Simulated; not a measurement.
The calculation used DFT PBE, scalar-relativistic, plane waves, PAW. Settings: cutoff 420 eV, Γ-centred meshes spaced at most about 0.3 Å⁻¹, and about 0.25 Å⁻¹ or finer for metals (2π included), Gaussian smearing. No spin polarisation.

Each guess is relaxed in cell and atoms at zero pressure, on a coarse mesh first where it starts far from rest and then on a converged one. The steps can't lower the symmetry of the start, but it can rise. Energies are static (0 K, no zero-point motion).

Two unrelaxed guesses for Ta2P3Au:

A.

```yaml
crystal:
  lattice:
    - [4.07493, 0.00000, 0.00000]
    - [-2.03746, 3.52899, 0.00000]
    - [0.00000, 0.00000, 8.55903]
  atoms:
    - { symbol: Ta, position: [0.66667, 0.33333, 0.24787] }
    - { symbol: Ta, position: [0.66667, 0.33333, 0.75213] }
    - { symbol: P, position: [0.00000, 0.00000, 0.50000] }
    - { symbol: P, position: [0.33333, 0.66667, 0.00000] }
    - { symbol: P, position: [0.33333, 0.66667, 0.50000] }
    - { symbol: Au, position: [0.00000, 0.00000, 0.00000] }
```

B.

```yaml
crystal:
  lattice:
    - [3.63923, 0.00000, 0.00000]
    - [0.00000, 3.63923, 0.00000]
    - [0.00000, 0.00000, 7.97585]
  atoms:
    - { symbol: Ta, position: [0.00000, 0.50000, 0.73400] }
    - { symbol: Ta, position: [0.50000, 0.00000, 0.26600] }
    - { symbol: P, position: [0.50000, 0.50000, 0.00000] }
    - { symbol: P, position: [0.00000, 0.50000, 0.38200] }
    - { symbol: P, position: [0.50000, 0.00000, 0.61800] }
    - { symbol: Au, position: [0.00000, 0.00000, 0.00000] }
```

Question: Where do they end, and which end is lower?

Answer: B ends lower, by 0.62 eV/atom. A: P-6m2 at 20.5 Å³/atom → P-6m2 at 16.3 Å³/atom; B: P-4m2 at 17.6 Å³/atom → P-4m2 at 16.1 Å³/atom. Counting P atoms around Au and Ta (those within 1.25 times the shortest such distance or 1.15 times the sum of covalent radii, 1.27 where that leaves under three; a plus sign parts nearer from farther groups), the end of A has Ta 6+3, Au 3 and the end of B has Ta 7, Au 4. The end of A holds P–P nets (shortest 2.37 Å); in the end of B the shortest P–P distance is 2.98 Å. End of A. Conventional cell: a = 4.110 Å, c = 6.703 Å. Around Ta lie 1 Ta at 2.63 Å, 6 P at 2.71 Å, 3 P at 3.13 Å and 3 Au at 3.13 Å; P on its first site has 3 P at 2.37 Å and 6 Ta at 2.71 Å; Au is surrounded by 3 P at 2.37 Å and 6 Ta at 3.13 Å; 2 more sites not described. End of B. Conventional cell: a = 3.491 Å, c = 7.920 Å. Ta has 5 P at 2.58–2.63 Å, 2 Au at 2.82 Å and 2 P at 2.82 Å; P on a site of symmetry -4m2 is surrounded by 4 Au at 2.47 Å and 4 Ta at 2.82 Å; around Au lie 4 P at 2.47 Å and 4 Ta at 2.82 Å; 1 more site not described.

Ends held by symmetry can be saddle points. These runs have no spin–orbit coupling, which can matter for Au and Ta.
